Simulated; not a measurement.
## Forms of B₃C: one energy to predict

Computed with an electronic-structure code, DFT PBE, scalar-relativistic, plane waves, PAW. All cells share a 420 eV cutoff and Γ-centred k meshes spaced at most about 0.3 Å⁻¹ (about 0.25 or finer for metals, 2π included). No spin polarisation.

These are static total energies at zero pressure. Rows are sorted by volume; energies count from the lowest form computed. Coordination counts B atoms around C (those within 1.25 times the shortest such distance or 1.15 times the sum of covalent radii; the shortest distance is added where it is long for a bond; a slash parts the counts of unlike sites). The table shows 5 of 11 forms computed.

```csv
row,form,source,atoms,coordination,V (Å³/atom),gap on mesh (eV),ΔE (meV/atom)
1,R-3c,invented,8,C 6,6.1,0,811
2,P6_3/mcm,invented,8,C 6,6.5,0,?
3,P-4m2,invented,4,C 4,7.6,0,213
4,R-3m,invented,16,C 3/3 from 2.1 Å,7.7,0,37
5,R-3m,invented,8,C 3,8.4,0,0
```

The cell of row 2:

```cif
data_structure
_symmetry_space_group_name_H-M 'P6_3/mcm'
_symmetry_Int_Tables_number 193
_cell_length_a 3.3743
_cell_length_b 3.3743
_cell_length_c 5.2615
_cell_angle_alpha 90.000
_cell_angle_beta 90.000
_cell_angle_gamma 120.000
_cell_volume 51.88
loop_
_atom_site_label
_atom_site_type_symbol
_atom_site_symmetry_multiplicity
_atom_site_Wyckoff_symbol
_atom_site_fract_x
_atom_site_fract_y
_atom_site_fract_z
_atom_site_occupancy
B1 B 6 g 0.33628 0.33628 0.25000 1
C1 C 2 b 0.00000 0.00000 0.00000 1
```

Problem. How far above the lowest form does the open row lie?

Solution. 0.84 eV/atom, which puts it above row 1, the highest in the table. Counting B atoms around C, row 2 has C 6 and the lowest form (row 5) has C 3. Row 2 holds B–B nets (shortest 1.94 Å); the lowest form (row 5) holds B–B units of three or more atoms (shortest 1.77 Å) and C–C pairs (shortest 1.52 Å).

An observed structure of this formula, if there is one, may be missing.

The k mesh leaves some 4 meV/atom of noise in the energy of each metallic cell. In P-4m2 an odd number of electrons in the primitive cell allows no gap without spin; a larger cell or a magnetic state could open one. Cells relaxed within their symmetry can be saddle points. Some candidate types were left out of the draw beforehand, so a known form may be missing.

The P6₃/mcm form pays heavily for placing carbon in octahedral holes between close-packed boron layers. With only four valence orbitals, carbon cannot form six ordinary two-centre bonds, so its bonding must be delocalised, and the long B–B contacts of 1.94 Å probably recover little of the cost. In the lowest form, three boron neighbours and a carbon partner at 1.52 Å, a typical single-bond length, suggest nearly saturated, tetrahedral-like carbon, while boron keeps shorter contacts suited to its electron-deficient multicentre bonding.

Energy broadly falls as volume rises, but row 2 breaks the order: it is less dense than row 1 and still lies higher. Density alone therefore doesn't set the ranking, and moderate compression should not favour row 2 over row 1. Fourfold boron coordination doesn't guarantee a low energy either, as P-4m2 shows, so the boron framework matters too. The ranking leaves open whether even the lowest form would survive against separation into a boron-richer carbide and graphite.
